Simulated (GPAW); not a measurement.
# CoP (P4/mmm) in GPAW: convergence with k mesh

Aim: find how far k mesh must go before the results for CoP settle, at PBE. This setting moves, with any that are tied to it; all else stays.

Program: GPAW 26.7.0. These are calculated values, not measurements. Logs are shortened: lines on timing, memory, paths and dates and some standing lists are left out, and cuts for length are marked. The log counts tension as positive stress, the text compression.

## 1. The structure

It takes space group P4/mmm (No. 123, tetragonal). The conventional cell has a = 2.739 Å, b = 2.739 Å, c = 2.960 Å, α = 90.00°, β = 90.00°, γ = 90.00°. Co (site symmetry 4/mmm) is surrounded by 8 P at 2.44 Å and 4 Co at 2.74 Å. P (site symmetry 4/mmm) is surrounded by 8 Co at 2.44 Å and 4 P at 2.74 Å.

The cell was built by a generator and needn't be a form met in nature.

## 2. With k mesh 2 × 2 × 2

Contents of run.py:

```python
from ase.dft.bandgap import bandgap
from ase.io import read, write
from ase.units import GPa
from gpaw import GPAW, PW

atoms = read('CoP.xyz')
atoms.set_initial_magnetic_moments([2.0, 0.0])

calc = GPAW(mode=PW(600),
            xc='PBE',
            kpts={'size': (2, 2, 2), 'gamma': True},
            occupations={'name': 'fermi-dirac', 'width': 0.05},
            nbands=17,
            convergence={'density': 1e-05, 'energy': 1e-05},
            maxiter=100,
            txt='gpaw.txt')
atoms.calc = calc
energy = atoms.get_potential_energy()
forces = atoms.get_forces()
stress = atoms.get_stress()
calc.write('gs.gpw')
write('result.traj', atoms)
print(f'Energy: {energy:.6f} eV')
print('Forces (eV/A):')
print(forces.round(4))
print('Stress (GPa):', (stress / GPa).round(3))
print('Moments:', calc.get_magnetic_moments().round(3))
print('Fermi level:', round(calc.get_fermi_level(), 4), 'eV')
print(f'Gap: {bandgap(calc)[0]:.4f} eV, direct: {bandgap(calc, direct=True)[0]:.4f} eV')
```

Contents of CoP.xyz:

```xyz
2
Lattice="2.7391100000 0.0000000000 0.0000000000 0.0000000000 2.7391100000 0.0000000000 0.0000000000 0.0000000000 2.9604200000" Properties=species:S:1:pos:R:3 pbc="T T T"
Co     0.0000000000      0.0000000000      0.0000000000
P      1.3695550000      1.3695550000      1.4802100000
```

Potentials or basis: GPAW PAW data sets (gpaw-data 1.2.1), pw.

Launch:

```
OMP_NUM_THREADS=1 python run.py
```

gpaw.txt:

```text
__  _  _
 | _ |_)|_||  |
 |__||  | ||/\| - 26.7.0

Input parameters:
  mode=PW(ecut=600.0),
  convergence={'density': 1e-05, 'energy': 1e-05},
  kpts=MonkhorstPack(size=(2, 2, 2), gamma=True),
  maxiter=100,
  nbands=17,
  occupations=Occupations(name='fermi-dirac', width=0.05),
  xc=XC(name='PBE')

Diagonalizing LCAO Hamiltonian
Converting LCAO to pw mode
   .------.
  /|      |
 * |      |
 | |  P   |
 | .------.
 |/      /
 Co-----*

Atoms  # Å, Bohr magnetons
|   | symbol |        x |        y |        z |    initial magnetic moments |
|---|--------|----------|----------|----------|-----------------------------|
| 0 |     Co | 0.000000 | 0.000000 | 0.000000 | ( 0.0000,  0.0000,  2.0000) |
| 1 |      P | 1.369555 | 1.369555 | 1.480210 | ( 0.0000,  0.0000,  0.0000) |

Unit cell  # Å
| periodic |        x |        y |        z |  lengths |    angles |
|----------|----------|----------|----------|----------|-----------|
|      yes | 2.739110 | 0.000000 | 0.000000 | 2.739110 | 90.000000 |
|      yes | 0.000000 | 2.739110 | 0.000000 | 2.739110 | 90.000000 |
|      yes | 0.000000 | 0.000000 | 2.960420 | 2.960420 | 90.000000 |

Number of symmetries: 16
Symmetry operations  # r_c * U_cc + t_c -> r_c
|    | kind |            matrix            |
|----|------|------------------------------|
|  0 |  E   |  1, 0, 0,  0, 1, 0,  0, 0, 1 |
|  1 |  σ   |  1, 0, 0,  0, 1, 0,  0, 0,-1 |
|  2 |  σ   |  1, 0, 0,  0,-1, 0,  0, 0, 1 |
|  3 |  C2  |  1, 0, 0,  0,-1, 0,  0, 0,-1 |
|  4 |  σ   |  0, 1, 0,  1, 0, 0,  0, 0, 1 |
|  5 |  C2  |  0, 1, 0,  1, 0, 0,  0, 0,-1 |
|  6 |  C4  |  0, 1, 0, -1, 0, 0,  0, 0, 1 |
|  7 |  S4  |  0, 1, 0, -1, 0, 0,  0, 0,-1 |
|  8 |  C4  |  0,-1, 0,  1, 0, 0,  0, 0, 1 |
|  9 |  S4  |  0,-1, 0,  1, 0, 0,  0, 0,-1 |
| 10 |  σ   |  0,-1, 0, -1, 0, 0,  0, 0, 1 |
| 11 |  C2  |  0,-1, 0, -1, 0, 0,  0, 0,-1 |
| 12 |  σ   | -1, 0, 0,  0, 1, 0,  0, 0, 1 |
| 13 |  C2  | -1, 0, 0,  0, 1, 0,  0, 0,-1 |
| 14 |  C2  | -1, 0, 0,  0,-1, 0,  0, 0, 1 |
| 15 |  i   | -1, 0, 0,  0,-1, 0,  0, 0,-1 |

BZ-sampling:
  Number of BZ points: 8
  Number of IBZ points: 6

  Monkhorst-Pack size: [2, 2, 2]
  Monkhorst-Pack shift: [0.25, 0.25, 0.25]

K-points  # in reciprocal-cell coordinates
|   |                                coordinates |     weight |
|---|--------------------------------------------|------------|
| 0 | (  0.00000000,   0.00000000,   0.00000000) | 0.12500000 |
| 1 | (  0.00000000,   0.00000000,   0.50000000) | 0.12500000 |
| 2 | (  0.50000000,   0.00000000,   0.00000000) | 0.25000000 |
| 3 | (  0.50000000,   0.00000000,   0.50000000) | 0.25000000 |
| 4 | (  0.50000000,   0.50000000,   0.00000000) | 0.12500000 |
| 5 | (  0.50000000,   0.50000000,   0.50000000) | 0.12500000 |

Plane wave coefficients: 755
Cutoff: 600.0 eV

Spin-components: 2 (collinear spins)
Bands:           17
Projectors:      11
Spin-degeneracy: 1
Datatype:        complex128

Parallelization:
  kpt:    1
  domain: 1
  band:   1

Density:
  Valence electrons: 14.0
  Components: 2
  Grid points: [16 16 18]
  Charge: 0.0  # |e|

Potential:
  Grid points: [16 16 18]

species:
  Co:
    name:    Cobalt
    Z:       27.0
    valence: 9
    core:    18
    charge:  0.0  # [|e|]
    compensation charges:
      type: gauss
      rc: 0.32  # [Å]
      lmax: 2
    cutoffs:
      filter: 1.87  # [Å]
      core: 2.55  # [Å]
    projectors
    | kind |    occ | energy [eV] | rcut [Å] |
    |------|--------|-------------|----------|
    |   4s |  2.000 |      -5.469 |    1.005 |
    |   4p |  0.000 |      -1.277 |    1.058 |
    |   3d |  7.000 |      -8.205 |    1.005 |
    |    s |        |      21.742 |    1.005 |
    |    p |        |      25.934 |    1.058 |
    |    d |        |      19.007 |    1.005 |

    Using partial waves for Co as LCAO basis

  P:
    name:    Phosphorus
    Z:       15.0
    valence: 5
    core:    10
    charge:  0.0  # [|e|]
    compensation charges:
      type: gauss
      rc: 0.30  # [Å]
      lmax: 2
    cutoffs:
      filter: 1.69  # [Å]
      core: 1.81  # [Å]
    projectors
    | kind |    occ | energy [eV] | rcut [Å] |
    |------|--------|-------------|----------|
    |   3s |  2.000 |     -13.968 |    0.953 |
    |   3p |  3.000 |      -5.506 |    0.953 |
    |    s |        |      13.244 |    0.953 |
    |    p |        |      21.705 |    0.953 |
    |    d |        |       0.000 |    0.953 |

    Using partial waves for P as LCAO basis

Reference energy: -47205.623564  # eV

eigensolver:
  PPCG
  Converge bands: occupied
  niter=2

density mixing:
  MSR1-Mixer
  Pratt-step length: 0.05
  Maximum mixing coefficient: 0.75
  Old densities: 10
  SVD Regularization: 0.005
  Good broyden scale: 1.0
  Trust region scale: 1.0
  Backstep threshold: 4.0
  History deletion threshold: 6.0
  Fourier metric: weight=20.0, sigma=0.015

occupation numbers:
  Fermi-Dirac:
    width: 0.0500  # eV

poisson solver:
  ecut: 4800.0  # eV

xc functional:
  name: PBE with 2 nearest neighbor stencil

convergence criteria:
- Maximum integral of absolute [dens]ity change: 1e-05 electrons / valence electron
- Maximum [total energy] change in last 3 cyles: 1e-05 eV / valence electron
- Maximum integral of absolute [eigenst]ate change: 4e-08 eV^2 / valence electron
maximum number of iterations: 100

SCF iterations
|iter     | |      energy | eigst |  dens |  magmom |
|---------|-|-------------|-------|-------|---------|
|iter:   1| |  -14.090045 | +0.47 |       |  +2.0027|
|iter:   2| |  -13.550469 | -1.59 | -0.64 |  +1.9275|
|iter:   3| |  -13.270634 | -1.55 | -0.71 |  +1.3325|
|iter:   4| |  -13.389374 | -1.81 | -1.08 |  +1.3077|
|iter:   5| |  -13.443735 | -1.70 | -0.93 |  +0.8685|
|iter:   6| |  -13.328144 | -1.96 | -0.97 |  +0.8787|
|iter:   7| |  -13.344452 | -2.14 | -1.18 |  +0.6635|
|iter:   8| |  -13.280748 | -2.48 | -1.14 |  +0.6514|
|iter:   9| |  -13.268117 | -3.23 | -1.46 |  +0.5754|
|iter:  10| |  -13.270652 | -3.68 | -1.75 |  +0.6105|
|iter:  11| |  -13.271469 | -4.05 | -1.96 |  +0.5748|
|iter:  12| |  -13.272885 | -4.69 | -2.02 |  +0.5580|
|iter:  13| |  -13.274442 | -4.60 | -2.09 |  +0.5330|
|iter:  14| |  -13.275471 | -4.26 | -2.21 |  +0.5064|
|iter:  15| |  -13.275448 | -5.79 | -2.76 |  +0.5129|
|iter:  16| |  -13.275645 | -4.73 | -2.73 |  +0.5032|
|iter:  17| |  -13.275374 | -5.03 | -2.67 |  +0.5175|
|iter:  18| |  -13.275700 | -5.14 | -3.09 |  +0.5049|
|iter:  19| |  -13.275660 | -6.49 | -3.51 |  +0.5070|
|iter:  20| |  -13.275657c| -7.30 | -3.75 |  +0.5071|
|iter:  21| |  -13.275647c| -7.73c| -4.32 |  +0.5075|
|iter:  22| |  -13.275647c| -8.94c| -5.29c|  +0.5075|

Converged in 22 steps
Energy contributions relative to reference atoms: (reference = -47205.623564)

Energy contributions:
  Kinetic:          30.043075
  Coulomb:         -23.256381
  Zero:             -0.116221
  External:          0.000000
  Xc:              -19.933917
  Entropy:          -0.024403
  Spinorbit:         0.000000
  ----------------------------
  Free energy:     -13.287848
  Extrapolated:    -13.275647

dipole moment: (-7.259587, -7.259587, -7.846135)  # |e|*Ang

Total magnetic moment: (0.000000, 0.000000, 0.507538)

Local magnetic moments
|        x |        y |         z |
|----------|----------|-----------|
| 0.000000 | 0.000000 |  0.687735 |  # Co   0
| 0.000000 | 0.000000 | -0.034061 |  # P    1

Fermi level: 13.535
Eigenvalues  # (at kpt = [0.000, 0.000, 0.000])
| band index |      eig [eV] | occ [0-1] |      eig [eV] | occ [0-1] |
|------------|---------------|-----------|---------------|-----------|
|          0 |        -3.396 |     1.000 |        -3.526 |     1.000 |
|          1 |         9.014 |     1.000 |         9.554 |     1.000 |
|          2 |         9.293 |     1.000 |         9.857 |     1.000 |
|          3 |        11.482 |     1.000 |        11.401 |     1.000 |
|          4 |        11.739 |     1.000 |        12.384 |     1.000 |
|          5 |        11.739 |     1.000 |        12.400 |     1.000 |
|          6 |        12.006 |     1.000 |        12.400 |     1.000 |
|          7 |        13.749 |     0.014 |        13.577 |     0.299 |
|          8 |        13.749 |     0.014 |        13.577 |     0.299 |
|          9 |        18.970 |     0.000 |        19.126 |     0.000 |
|         10 |        19.676 |     0.000 |        19.966 |     0.000 |
|         11 |        21.312 |     0.000 |        21.342 |     0.000 |
|         12 |        29.988 |     0.000 |        29.947 |     0.000 |
|         13 |        29.988 |     0.000 |        29.947 |     0.000 |
|         14 |        31.339 |     0.000 |        31.108 |     0.000 |
|        ... |               |           |               |           |
|         16 |        33.922 |     0.000 |        33.978 |     0.000 |

No gap
No difference between direct/indirect transitions

Forces  # eV/Ang
|        x |        y |       z |
|----------|----------|---------|
| -0.00000 |  0.00000 | 0.00000 |  # Co   0
| -0.00000 | -0.00000 | 0.00000 |  # P    1

Stress tensor  # eV/Ang^3
|        x |        y |         z |
|----------|----------|-----------|
| 0.014913 | 0.000000 |  0.000000 |
| 0.000000 | 0.014913 |  0.000000 |
| 0.000000 | 0.000000 | -0.258999 |

# Writing to gs.gpw (mode='')
```

stdout:

```text
Energy: -13.275647 eV
Forces (eV/A):
[[-0.  0.  0.]
 [-0. -0.  0.]]
Stress (GPa): [  2.389   2.389 -41.496   0.      0.      0.   ]
Moments: [ 0.688 -0.034]
Fermi level: 13.5346 eV
Gap: 0.0000 eV, direct: 0.0000 eV
```

It took 7.2 s on 1 thread of Arm Neoverse V2, shared host; peak memory 0.13 GiB.

What came out:

| Property | Result |
| --- | --- |
| Free energy | -13.2878 eV |
| Pressure | 12.2 GPa |
| Band gap on the k mesh | none (metal or under the smearing width) |
| Net moment | 0.51 μB per cell |
| Site moments | Co +0.69; P -0.03 μB |

## 3. With k mesh 3 × 3 × 3

Changes to run.py since step 2:

```diff
@@ -10,3 +10,3 @@
             xc='PBE',
-            kpts={'size': (2, 2, 2), 'gamma': True},
+            kpts={'size': (3, 3, 3), 'gamma': True},
             occupations={'name': 'fermi-dirac', 'width': 0.05},
```

CoP.xyz is that of step 2.

Potentials or basis: GPAW PAW data sets (gpaw-data 1.2.1), pw.

Launch:

```
OMP_NUM_THREADS=1 python run.py
```

Wall time 5.5 s (1 thread of Arm Neoverse V2, shared host); peak memory 0.13 GiB.

What came out:

| Property | Result |
| --- | --- |
| Free energy | -14.2020 eV |
| Pressure | -0.7 GPa |
| Band gap on the k mesh | 0.78 eV, indirect (least direct gap 0.89 eV) |
| Net moment | 0.00 μB per cell |

## 4. With k mesh 4 × 4 × 4

Changes to run.py since step 3:

```diff
@@ -10,3 +10,3 @@
             xc='PBE',
-            kpts={'size': (3, 3, 3), 'gamma': True},
+            kpts={'size': (4, 4, 4), 'gamma': True},
             occupations={'name': 'fermi-dirac', 'width': 0.05},
```

CoP.xyz is that of step 3.

Launch:

```
OMP_NUM_THREADS=1 python run.py
```

It took 11 s on 1 thread of Arm Neoverse V2, shared host; peak memory 0.14 GiB.

Results:

| Item | Value |
| --- | --- |
| Free energy | -13.7424 eV |
| Pressure | 2.1 GPa |
| Band gap on the k mesh | none (metal or under the smearing width) |
| Net moment | 0.31 μB per cell |
| Site moments | Co +0.33; P -0.00 μB |

## 5. With k mesh 5 × 5 × 5

Changes to run.py since step 4:

```diff
@@ -10,3 +10,3 @@
             xc='PBE',
-            kpts={'size': (4, 4, 4), 'gamma': True},
+            kpts={'size': (5, 5, 5), 'gamma': True},
             occupations={'name': 'fermi-dirac', 'width': 0.05},
```

CoP.xyz is that of step 4.

Launch:

```
OMP_NUM_THREADS=1 python run.py
```

Run time: 11 s. Hardware: 1 thread of Arm Neoverse V2, shared host; peak memory 0.14 GiB.

The run converged. Its results:

| Quantity | Value |
| --- | --- |
| Free energy | -13.7957 eV |
| Pressure | -1.2 GPa |
| Band gap on the k mesh | none (metal or under the smearing width) |
| Net moment | 0.26 μB per cell |
| Site moments | Co +0.28; P -0.00 μB |

## 6. With k mesh 6 × 6 × 6

Changes to run.py since step 5:

```diff
@@ -10,3 +10,3 @@
             xc='PBE',
-            kpts={'size': (5, 5, 5), 'gamma': True},
+            kpts={'size': (6, 6, 6), 'gamma': True},
             occupations={'name': 'fermi-dirac', 'width': 0.05},
```

CoP.xyz is that of step 5.

Potentials or basis: GPAW PAW data sets (gpaw-data 1.2.1), pw.

Launch:

```
OMP_NUM_THREADS=1 python run.py
```

Wall time 20 s (1 thread of Arm Neoverse V2, shared host); peak memory 0.15 GiB.

The run converged. Its results:

```yaml
Free_energy: -13.7409 eV
Pressure: 1.9 GPa
Band_gap_on_the_k_mesh: none (metal or under the smearing width)
Net_moment: 0.61 μB per cell
Site_moments: Co +0.61; P +0.02 μB
```

## 7. With k mesh 7 × 7 × 7

Changes to run.py since step 6:

```diff
@@ -10,3 +10,3 @@
             xc='PBE',
-            kpts={'size': (6, 6, 6), 'gamma': True},
+            kpts={'size': (7, 7, 7), 'gamma': True},
             occupations={'name': 'fermi-dirac', 'width': 0.05},
```

CoP.xyz is that of step 6.

Launch:

```
OMP_NUM_THREADS=1 python run.py
```

Run time: 22 s. Hardware: 1 thread of Arm Neoverse V2, shared host; peak memory 0.15 GiB.

Results (log left out):

```
Free energy            : -13.7484 eV
Pressure               : -0.6 GPa
Band gap on the k mesh : none (metal or under the smearing width)
Net moment             : 0.37 μB per cell
Site moments           : Co +0.39; P -0.00 μB
```

## 8. With k mesh 9 × 9 × 8

Changes to run.py since step 7:

```diff
@@ -10,3 +10,3 @@
             xc='PBE',
-            kpts={'size': (7, 7, 7), 'gamma': True},
+            kpts={'size': (9, 9, 8), 'gamma': True},
             occupations={'name': 'fermi-dirac', 'width': 0.05},
```

CoP.xyz is that of step 7.

Launch:

```
OMP_NUM_THREADS=1 python run.py
```

Run time: 38 s. Hardware: 1 thread of Arm Neoverse V2, shared host; peak memory 0.17 GiB.

Results (log left out):

| Item | Value |
| --- | --- |
| Free energy | -13.7432 eV |
| Pressure | 0.6 GPa |
| Band gap on the k mesh | none (metal or under the smearing width) |
| Net moment | 0.44 μB per cell |
| Site moments | Co +0.44; P +0.01 μB |

## 9. With k mesh 11 × 11 × 10

Changes to run.py since step 8:

```diff
@@ -10,3 +10,3 @@
             xc='PBE',
-            kpts={'size': (9, 9, 8), 'gamma': True},
+            kpts={'size': (11, 11, 10), 'gamma': True},
             occupations={'name': 'fermi-dirac', 'width': 0.05},
```

CoP.xyz is that of step 8.

Potentials or basis: GPAW PAW data sets (gpaw-data 1.2.1), pw.

Launch:

```
OMP_NUM_THREADS=1 python run.py
```

It took 60 s on 1 thread of Arm Neoverse V2, shared host; peak memory 0.2 GiB.

Results (log left out):

* Free energy: -13.7434 eV
* Pressure: 0.6 GPa
* Band gap on the k mesh: none (metal or under the smearing width)
* Net moment: 0.44 μB per cell
* Site moments: Co +0.45; P +0.01 μB

## 10. With k mesh 13 × 13 × 12

Changes to run.py since step 9:

```diff
@@ -10,3 +10,3 @@
             xc='PBE',
-            kpts={'size': (11, 11, 10), 'gamma': True},
+            kpts={'size': (13, 13, 12), 'gamma': True},
             occupations={'name': 'fermi-dirac', 'width': 0.05},
```

CoP.xyz is that of step 9.

Launch:

```
OMP_NUM_THREADS=1 python run.py
```

It took 91 s on 1 thread of Arm Neoverse V2, shared host; peak memory 0.25 GiB.

The run converged. Its results:

| Quantity | Value |
| --- | --- |
| Free energy | -13.7440 eV |
| Pressure | 0.7 GPa |
| Band gap on the k mesh | none (metal or under the smearing width) |
| Net moment | 0.44 μB per cell |
| Site moments | Co +0.45; P +0.01 μB |

## 11. Summary

| k mesh | energy less the tightest run, at zero smearing (meV/atom) | pressure (GPa) | largest site moment (μB) | gap on the mesh (eV) | SCF cycles | CPU time (s) | peak memory (GiB) |
| --- | --- | --- | --- | --- | --- | --- | --- |
| 2 × 2 × 2 | 229.64 | 12.24 | 0.69 | 0.000 | 22 | 7.2 | 0.13 |
| 3 × 3 × 3 | -233.50 | -0.75 | 0.00 | 0.782 | 16 | 5.5 | 0.13 |
| 4 × 4 × 4 | -0.35 | 2.11 | 0.33 | 0.000 | 15 | 11 | 0.14 |
| 5 × 5 × 5 | -27.02 | -1.17 | 0.28 | 0.000 | 15 | 11 | 0.14 |
| 6 × 6 × 6 | 0.75 | 1.91 | 0.61 | 0.000 | 15 | 20 | 0.15 |
| 7 × 7 × 7 | -2.52 | -0.62 | 0.39 | 0.000 | 16 | 22 | 0.15 |
| 9 × 9 × 8 | 0.63 | 0.61 | 0.44 | 0.000 | 15 | 38 | 0.17 |
| 11 × 11 × 10 | 0.28 | 0.61 | 0.45 | 0.000 | 15 | 60 | 0.2 |
| 13 × 13 × 12 | 0.00 | 0.67 | 0.45 | 0.000 | 15 | 91 | 0.25 |

Against the tightest run, the energy stays within 1 meV/atom from 9 × 9 × 8 on; the pressure stays within 0.1 GPa from 9 × 9 × 8 on; the largest site moment stays within 0.02 μB from 9 × 9 × 8 on; the gap on the mesh stays within 0.01 eV from 4 × 4 × 4 on. Meshes of other sizes hit other points, so gaps and Fermi surfaces needn't settle smoothly. The tightest run that finished is the yardstick and may itself not be fully converged.

Caveats: a cell with one magnetic atom can't hold antiferromagnetic order, which such compounds often take.
